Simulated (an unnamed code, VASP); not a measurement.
# Cross-check of HfSi between VASP and the unnamed code

Wanted: the spread between two codes on one cell, functional and k mesh. The cell is generated by rule, not measured, and may not be a known phase. The cell is taken from a series of runs on this material, whose earlier steps may have relaxed, scaled, displaced or heated it; both programs get it as it stands.

Calculated with the unnamed code; plane waves, with VASP 6.6.1 beside it; PBE.

The structure was built from a prototype and need not be the compound's stable phase.

**1. Set-up**

The structure is cubic, space group Fm-3m (No. 225). Conventional cell: a = 5.356 Å, b = 5.356 Å, c = 5.356 Å, α = 90.00°, β = 90.00°, γ = 90.00°. Hf has 6 Si at 2.68 Å nearest. Nearest to Si lie 6 Hf at 2.68 Å. Farther neighbours are not listed.

Coordinates:

```xyz
2
Lattice="0.0000 2.6778 2.6778 2.6778 0.0000 2.6778 2.6778 2.6778 0.0000" Properties=species:S:1:pos:R:3 pbc="T T T"
Hf    0.0000    0.0000    0.0000
Si    2.6778    2.6778    2.6778
```

**2. VASP: zone-centre phonons, PBE**

Second derivatives magnify differences that forces hide, and they need a tight electronic threshold.

Lines of VASP's logs that name or quote its potential files are left out.

INCAR

```
SYSTEM = HfSi
PREC = Accurate
ENCUT = 500
EDIFF = 1E-08
NELM = 120
ISMEAR = 1
SIGMA = 0.15
LREAL = .FALSE.
ALGO = Normal
GGA = PE
NBANDS = 13
LASPH = .TRUE.
LORBIT = 11
LWAVE = .FALSE.
LCHARG = .FALSE.
ISIF = 2
IBRION = 8
GGA_COMPAT = .FALSE.
KPAR = 2
```

POSCAR

```
HfSi
1.0
    0.0000000000      2.6778011350      2.6778011350
    2.6778011350      0.0000000000      2.6778011350
    2.6778011350      2.6778011350      0.0000000000
Hf Si
1 1
Direct
    0.0000000000      0.0000000000      0.0000000000
    0.5000000000      0.5000000000      0.5000000000
```

KPOINTS

```
Automatic mesh
0
Gamma
12 12 12
0 0 0
```

The projector-augmented-wave data sets are Hf_pv and Si (PBE family, release 64).

Run with:

```
mpirun -np 2 vasp_std
```

Numbers of over 12 decimals in the logs are rounded to 6 here.

Output:

```text
[banner, memory and clock lines left out]
running    2 mpi-ranks, on    1 nodes
 distrk:  each k-point on    1 cores,    2 groups
 distr:  one band on    1 cores,    1 groups

 POSCAR found type information on POSCAR HfSi
 POSCAR found :  2 types and       2 ions
 LDA part: xc-table for (Slater+PW92), standard interpolation
 POSCAR, INCAR and KPOINTS ok, starting setup
 FFT: planning ... GRIDC
 FFT: planning ... GRID_SOFT
 FFT: planning ... GRID
 WAVECAR not read
 entering main loop
       N       E                     dE             d eps       ncg     rms          rms(c)
DAV:   1     0.241885329391E+02    0.24189E+02   -0.69884E+03  1872   0.936E+02
DAV:   2    -0.161625013328E+02   -0.40351E+02   -0.37954E+02  2397   0.187E+02
DAV:   3    -0.175216601569E+02   -0.13592E+01   -0.13509E+01  2357   0.239E+01
DAV:   4    -0.175327005603E+02   -0.11040E-01   -0.11039E-01  2172   0.282E+00
DAV:   5    -0.175328167340E+02   -0.11617E-03   -0.11617E-03  2372   0.275E-01    0.444E+01
DAV:   6    -0.165383193189E+02    0.99450E+00   -0.18594E+00  2132   0.766E+00    0.281E+01
DAV:   7    -0.165024389301E+02    0.35880E-01   -0.69870E-01  2232   0.528E+00    0.432E+00
DAV:   8    -0.164691919955E+02    0.33247E-01   -0.17873E-01  2052   0.244E+00    0.694E-01
DAV:   9    -0.164683186037E+02    0.87339E-03   -0.99778E-03  2062   0.697E-01    0.420E-01
DAV:  10    -0.164682708825E+02    0.47721E-04   -0.24306E-04  2307   0.119E-01    0.158E-01
DAV:  11    -0.164682763546E+02   -0.54721E-05   -0.60703E-05  2202   0.523E-02    0.873E-02
DAV:  12    -0.164682741966E+02    0.21580E-05   -0.22153E-06  2107   0.119E-02    0.166E-02
DAV:  13    -0.164682738601E+02    0.33654E-06   -0.40857E-07  2212   0.481E-03    0.511E-03
DAV:  14    -0.164682738239E+02    0.36194E-07   -0.73517E-09  1296   0.739E-04    0.242E-03
DAV:  15    -0.164682738098E+02    0.14094E-07   -0.31884E-09  1051   0.412E-04    0.466E-04
DAV:  16    -0.164682738102E+02   -0.36289E-09   -0.26781E-10  1056   0.147E-04
   1 F= -.16468274E+02 E0= -.16468233E+02  d E =-.122690E-03
 Linear response reoptimize wavefunctions to high precision
DAV:   1    -0.164682738062E+02    0.39163E-08   -0.16257E-10  1096   0.943E-05
DAV:   2    -0.164682738063E+02   -0.27285E-10   -0.18166E-11  1051   0.389E-05
 Linear response DOF=           2
 Linear response progress:
  Degree of freedom:   1/  2
       N       E                     dE             d eps       ncg     rms          rms(c)
RMM:   1    -0.211292586691E+00   -0.21129E+00    0.51504E+00  4576   0.136E+01
RMM:   2    -0.219337559881E+00   -0.80450E-02   -0.36183E-02  6570   0.133E+00    0.427E-01
RMM:   3    -0.218816860762E+00    0.52070E-03   -0.13596E-03  8497   0.191E-01    0.157E-01
RMM:   4    -0.218440379182E+00    0.37648E-03   -0.11869E-04  9041   0.633E-02    0.115E-01
RMM:   5    -0.218066852219E+00    0.37353E-03   -0.32060E-05  8689   0.405E-02    0.134E-02
RMM:   6    -0.218038355427E+00    0.28497E-04   -0.24191E-06  8989   0.104E-02    0.197E-03
RMM:   7    -0.218050374564E+00   -0.12019E-04    0.21324E-06  8908   0.335E-03    0.265E-03
RMM:   8    -0.218049567145E+00    0.80742E-06    0.37736E-06  9162   0.103E-03    0.928E-04
RMM:   9    -0.218050274069E+00   -0.70692E-06    0.12417E-06  9592   0.394E-04    0.301E-04
RMM:  10    -0.218050322018E+00   -0.47949E-07    0.62062E-07  9338   0.140E-04    0.549E-05
RMM:  11    -0.218050320403E+00    0.16156E-08    0.31340E-07  9780   0.648E-05    0.367E-05
RMM:  12    -0.218050247444E+00    0.72958E-07    0.21079E-07  9385   0.423E-05    0.101E-04
RMM:  13    -0.218050280497E+00   -0.33053E-07    0.83110E-08  9340   0.275E-05    0.341E-05
RMM:  14    -0.218050282305E+00   -0.18079E-08    0.77937E-08  8609   0.162E-05    0.147E-05
 first order change of Fermi-energy   0.22933E-03
 force on displaced ion       1 direction 1 : -10.011   0.000   0.000
 Linear response progress:
  Degree of freedom:   2/  2
       N       E                     dE             d eps       ncg     rms          rms(c)
RMM:   1    -0.192565218347E-01   -0.19257E-01    0.22741E-02  9478   0.998E-01
RMM:   2    -0.184738779690E-01    0.78264E-03   -0.13877E-03  7062   0.188E-01    0.284E-01
RMM:   3    -0.186822659706E-01   -0.20839E-03   -0.26968E-04  6399   0.825E-02    0.144E-01
RMM:   4    -0.190550631375E-01   -0.37280E-03   -0.15101E-04  7009   0.548E-02    0.191E-02
RMM:   5    -0.190754257371E-01   -0.20363E-04   -0.72938E-06  6805   0.182E-02    0.556E-03
RMM:   6    -0.190849730754E-01   -0.95473E-05   -0.58627E-07  6955   0.459E-03    0.215E-03
RMM:   7    -0.190811435807E-01    0.38295E-05   -0.93262E-08  6926   0.198E-03    0.476E-04
RMM:   8    -0.190836917976E-01   -0.25482E-05   -0.95208E-09  7412   0.463E-04    0.324E-04
RMM:   9    -0.190838508742E-01   -0.15908E-06    0.26501E-09  7349   0.143E-04    0.279E-05
RMM:  10    -0.190839006040E-01   -0.49730E-07    0.88353E-10  7604   0.373E-05    0.152E-05
RMM:  11    -0.190838898272E-01    0.10777E-07    0.20207E-09  6990   0.977E-06    0.201E-06
RMM:  12    -0.190838992419E-01   -0.94147E-08    0.48730E-10  6566   0.418E-06    0.188E-06
 first order change of Fermi-energy   0.17671E-03
 force on displaced ion       2 direction 1 : -10.008   0.000   0.000
 Linear response finished
```

OUTCAR, selected parts (step 2):

```text
ion  position               nearest neighbor table
   1  0.000  0.000  0.000-   2 2.68   2 2.68   2 2.68   2 2.68   2 2.68   2 2.68
   2  0.500  0.500  0.500-   1 2.68   1 2.68   1 2.68   1 2.68   1 2.68   1 2.68

  LATTYP: Found a face centered cubic cell.
 ALAT       =     5.3556022700

 Subroutine GETGRP returns: Found 48 space group operations
 (whereof 48 operations were pure point group operations)

The static configuration has the point symmetry O_h .

 Found     72 irreducible k-points:

   k-points           NKPTS =     72   k-points in BZ     NKDIM =     72   number of bands    NBANDS=     13

   dimension x,y,z NGX =    28 NGY =   28 NGZ =   28
   dimension x,y,z NGXF=    56 NGYF=   56 NGZF=   56

   ENCUT  =  500.0 eV  36.75 Ry    6.06 a.u.   6.90  6.90  6.90*2*pi/ulx,y,z

   NELECT =      14.0000    total number of electrons

 k-points in reciprocal lattice and weights: Automatic mesh
   0.00000000  0.00000000  0.00000000       0.001
   0.08333333  0.00000000  0.00000000       0.005
   0.16666667  0.00000000  0.00000000       0.005
   0.25000000  0.00000000  0.00000000       0.005
   0.33333333  0.00000000  0.00000000       0.005
   0.41666667  0.00000000  0.00000000       0.005
   0.50000000  0.00000000  0.00000000       0.002
   0.08333333  0.08333333  0.00000000       0.003
   0.16666667  0.08333333  0.00000000       0.014
[...]
-0.33333333  0.50000000  0.16666667       0.007
  -0.25000000  0.50000000  0.25000000       0.003

 average (electrostatic) potential at core
       1 -36.4324       2 -82.3930

  Total       -0.0155718     -0.0155718     -0.0155718      0.0000000      0.0000000     -0.0000000
  in kB       -0.6496558     -0.6496558     -0.6496558      0.0000000      0.0000000     -0.0000000
  external PRESSURE =      -0.6496558 kB  Pullay stress =       0.0000000 kB

  energy-cutoff  :      500.00
  volume of cell :       38.40
      direct lattice vectors                 reciprocal lattice vectors
     0.000000000  2.677801135  2.677801135    -0.186720363  0.186720363  0.186720363
     2.677801135  0.000000000  2.677801135     0.186720363 -0.186720363  0.186720363
     2.677801135  2.677801135  0.000000000     0.186720363  0.186720363 -0.186720363

 POSITION                                       TOTAL-FORCE (eV/Angst)
 -----------------------------------------------------------------------------------
      0.00000      0.00000      0.00000         0.000000      0.000000      0.000000
      2.67780      2.67780      2.67780         0.000000      0.000000     -0.000000
 -----------------------------------------------------------------------------------
    total drift:                               -0.000000      0.000000      0.000000

 Eigenvectors and eigenvalues of the dynamical matrix
 ----------------------------------------------------

   1 f  =   10.039847 THz    63.082218 2PiTHz  334.893242 cm-1    41.521451 meV
             X         Y         Z           dx          dy          dz
      0.000000  0.000000  0.000000     0.000000    0.368765    0.000000
      2.677801  2.677801  2.677801     0.000000   -0.929523    0.000000

   2 f  =   10.039847 THz    63.082218 2PiTHz  334.893242 cm-1    41.521451 meV
             X         Y         Z           dx          dy          dz
      0.000000  0.000000  0.000000    -0.368765    0.000000    0.000000
      2.677801  2.677801  2.677801     0.929523    0.000000    0.000000

   3 f  =   10.039847 THz    63.082218 2PiTHz  334.893242 cm-1    41.521451 meV
             X         Y         Z           dx          dy          dz
      0.000000  0.000000  0.000000     0.000000    0.000000   -0.368765
      2.677801  2.677801  2.677801     0.000000    0.000000    0.929523

   4 f/i=    0.000467 THz     0.002936 2PiTHz    0.015586 cm-1     0.001932 meV
             X         Y         Z           dx          dy          dz
      0.000000  0.000000  0.000000     0.929523    0.000000    0.000000
      2.677801  2.677801  2.677801     0.368765    0.000000    0.000000

   5 f/i=    0.000467 THz     0.002936 2PiTHz    0.015586 cm-1     0.001932 meV
             X         Y         Z           dx          dy          dz
      0.000000  0.000000  0.000000     0.000000   -0.929523    0.000000
      2.677801  2.677801  2.677801     0.000000   -0.368765    0.000000

   6 f/i=    0.000467 THz     0.002936 2PiTHz    0.015586 cm-1     0.001932 meV
             X         Y         Z           dx          dy          dz
      0.000000  0.000000  0.000000     0.000000    0.000000    0.929523
      2.677801  2.677801  2.677801     0.000000    0.000000    0.368765

 ELASTIC MODULI CONTR FROM IONIC RELAXATION (kBar)
 Direction    XX          YY          ZZ          XY          YZ          ZX
 --------------------------------------------------------------------------------
 XX           0.0000      0.0000      0.0000      0.0000      0.0000      0.0000
 YY           0.0000      0.0000      0.0000      0.0000      0.0000      0.0000
 ZZ           0.0000      0.0000      0.0000      0.0000      0.0000      0.0000
 XY           0.0000      0.0000      0.0000      0.0000      0.0000      0.0000
 YZ           0.0000      0.0000      0.0000      0.0000      0.0000      0.0000
 ZX           0.0000      0.0000      0.0000      0.0000      0.0000      0.0000
 --------------------------------------------------------------------------------
```

(Continued in part 2 of 2.)

[Lines on the potential files, build, host, timing and source positions are cut from VASP's logs without a mark.]

[Logs are printed without paths, hosts, clocks, repeated set-up lines and the standing remarks that a program may print on its own settings, such as how far it seeks lower states.]

[Hosts, paths, dates, database ids (printed as entryN), source tags and the programs' standing remarks are cut or masked in the printed files.]

[VASP runs that did not converge can be left out without a line of their own.]
